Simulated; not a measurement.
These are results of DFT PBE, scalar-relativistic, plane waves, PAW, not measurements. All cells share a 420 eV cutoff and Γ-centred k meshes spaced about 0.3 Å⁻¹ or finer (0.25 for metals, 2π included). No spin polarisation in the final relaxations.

These are static total energies at zero pressure. All come from trial cells, and lower structures may exist.

Task: These unrelaxed guesses for Ta2Nb3B are each relaxed within their symmetry. Order them by the energy at which they end, lowest first.
1.

```
CELL_PARAMETERS angstrom
1.52500 0.88046 11.90000
-1.52500 0.88046 11.90000
0.00000 -1.76092 11.90000
ATOMIC_POSITIONS crystal
Ta 0.90000 0.90000 0.90000
Ta 0.10000 0.10000 0.10000
Nb 0.50000 0.50000 0.50000
Nb 0.30000 0.30000 0.30000
Nb 0.70000 0.70000 0.70000
B 0.00000 0.00000 0.00000
```

2.

```
CELL_PARAMETERS angstrom
3.24493 0.00000 0.00000
0.00000 3.24493 0.00000
0.00000 0.00000 10.27511
ATOMIC_POSITIONS crystal
Ta 0.00000 0.00000 0.33344
Ta 0.00000 0.00000 0.66656
Nb 0.50000 0.50000 0.17872
Nb 0.50000 0.50000 0.50000
Nb 0.50000 0.50000 0.82128
B 0.00000 0.00000 0.00000
```

3.

```
CELL_PARAMETERS angstrom
-1.62500 1.62500 9.10000
1.62500 -1.62500 9.10000
1.62500 1.62500 -9.10000
ATOMIC_POSITIONS crystal
Ta 0.79500 0.79500 0.00000
Ta 0.20500 0.20500 0.00000
Nb 0.61500 0.61500 0.00000
Nb 0.38500 0.38500 0.00000
Nb 0.00000 0.00000 0.00000
B 0.50000 0.50000 0.00000
```

4.

```
CELL_PARAMETERS angstrom
3.14520 0.00000 0.00000
0.00000 3.14520 0.00000
0.00000 0.00000 10.97949
ATOMIC_POSITIONS crystal
Ta 0.00000 0.00000 0.02411
Ta 0.50000 0.50000 0.49128
Nb 0.00000 0.00000 0.65145
Nb 0.00000 0.00000 0.32937
Nb 0.50000 0.50000 0.85221
B 0.50000 0.50000 0.15158
```

Result: 3 (ends in I4/mmm, 0 meV/atom), 2 (ends in P4/mmm, 67 meV/atom), 4 (ends in P4mm, 81 meV/atom), 1 (ends in R-3m, 106 meV/atom).

For metals, differences of a few meV/atom aren't resolved. Spin–orbit coupling, which can matter for Ta, is left out. With atoms moved at random, I4/mmm, P4/mmm and P4mm came back. Without a clear test, and held by symmetry: R-3m. Some structure types and database cells were kept out of the candidates from the start, so a known form may be missing.

Timing: 8 of the runs behind this (PBE cell relaxation; inputs of 6 atoms) took 14 s to 2.4 min of wall time each (median 39 s), on one thread of Intel Xeon 6975P-C (Granite Rapids). Launch command: `dft run input.yaml --threads 1 --pin off --max-ram 2560MiB --backend cpu --events-out ev --progress --plain --runs-dir out`. The hosts were shared, and the program was a development build.
